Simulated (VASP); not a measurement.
# C₃N₃H₃: relaxation of the atoms

C₃N₃H₃, molecule in box, 9 atoms in the cell. PBE; PAW potentials C, N, H (PBE set).

## Input

INCAR:
```
SYSTEM = HCN
GGA = PE
PREC = Accurate
ENCUT = 500
EDIFF = 1E-6
ISMEAR = 0
SIGMA = 0.02
LREAL = .False.
LASPH = .True.
ALGO = Normal
NELM = 100
IBRION = 2
NSW = 80
EDIFFG = -0.01
ISIF = 2
NCORE = 2
LWAVE = .False.
LCHARG = .False.
```

KPOINTS:
```
k-points
0
Gamma
  1 1 1
```

POSCAR:
```
HCN
1.0
   12.0000000000      0.0000000000      0.0000000000
    0.0000000000     12.0000000000      0.0000000000
    0.0000000000      0.0000000000      9.0000000000
C N H
3 3 3
Direct
    0.4015160000      0.5969710000      0.5009290000
    0.5760860000      0.5493070000      0.4995210000
    0.4398920000      0.4203120000      0.4980770000
    0.5097630000      0.6342480000      0.4992160000
    0.5517760000      0.4407320000      0.4976550000
    0.3612840000      0.4970750000      0.4994700000
    0.3368740000      0.6658750000      0.5000540000
    0.6672980000      0.5728990000      0.4988770000
    0.4181000000      0.3346930000      0.5043000000
```

Commands:
```
cat potpaw_PBE.64/C/POTCAR potpaw_PBE.64/N/POTCAR potpaw_PBE.64/H/POTCAR > POTCAR
mpirun -np 4 vasp_gam > vasp.out
```

## Result

- Ionic steps: 29
- SCF steps in all: 228

Ionic steps:

| Step | Energy (eV) | Largest force (eV/A) | SCF steps |
|---|---|---|---|
| 1 | -61.56745 | 4.5381 | 24 |
| 2 | -57.80188 | 16.0238 | 20 |
| 3 | -61.83987 | 1.0415 | 19 |
| 4 | -61.84006 | 0.9751 | 5 |
| 5 | -61.84809 | 1.3959 | 17 |
| 6 | -61.86998 | 0.7312 | 14 |
| 7 | -61.87276 | 0.9360 | 15 |
| 8 | -61.88218 | 0.3426 | 14 |
| 9 | -61.88612 | 0.2391 | 14 |
| 10 | -61.88713 | 0.1256 | 10 |
| 20 | -61.88869 | 0.0275 | 6 |
| 21 | -61.88874 | 0.0287 | 4 |
| 22 | -61.88874 | 0.0305 | 2 |
| 23 | -61.88878 | 0.0170 | 5 |
| 24 | -61.88878 | 0.0167 | 2 |
| 25 | -61.88880 | 0.0114 | 3 |
| 26 | -61.88881 | 0.0236 | 3 |
| 27 | -61.88883 | 0.0190 | 3 |
| 28 | -61.88883 | 0.0143 | 3 |
| 29 | -61.88884 | 0.0072 | 3 |

VASP 6.6.1 took 171 s on 4 cores (AMD EPYC 9R45 (Zen 5)), a shared host.
